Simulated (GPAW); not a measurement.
VSe:

```xyz
2
Lattice="0.0000 3.0265 3.0265 3.0265 0.0000 3.0265 3.0265 3.0265 0.0000" Properties=species:S:1:pos:R:3 pbc="T T T"
V     0.0000    0.0000    0.0000
Se    1.5133    1.5133    1.5133
```

The cell comes from a database or a generator and needn't be the stable form of this composition.

Base run:

| Property | Result |
| --- | --- |
| Program | GPAW 26.7.0 |
| Functional | PBEsol |
| Potentials or basis | PAW data sets generated in the run's folder for this functional |
| Cutoff | 600 eV |
| Basis | pw |
| k mesh | 5 × 5 × 5 |
| Occupations | gaussian, width 0.05 eV |
| Spin | collinear spin, ferromagnetic start |
| Starting moments | [2.0, 0.0] μB |
| Hubbard terms | V d U = 2 eV |

Its results: band gap on the k mesh none (metal or under the smearing width); pressure -6.8 GPa; net moment 3.00 μB per cell; site moments V +2.61; Se -0.13 μB.

Question: The run is repeated on the same cell with these changes: hubbard terms from V d U = 2 eV to V d U = 4 eV. What comes out?

Answer: Band gap on the k mesh none (metal or under the smearing width); pressure -5.2 GPa; net moment 3.00 μB per cell; site moments V +2.65; Se -0.13 μB.

Cost: two timed runs behind this (PBEsol+U single point; inputs of 2 atoms) took 16 s of wall time each, on one thread of Arm Neoverse V2. The hosts were shared, so the times are rough.
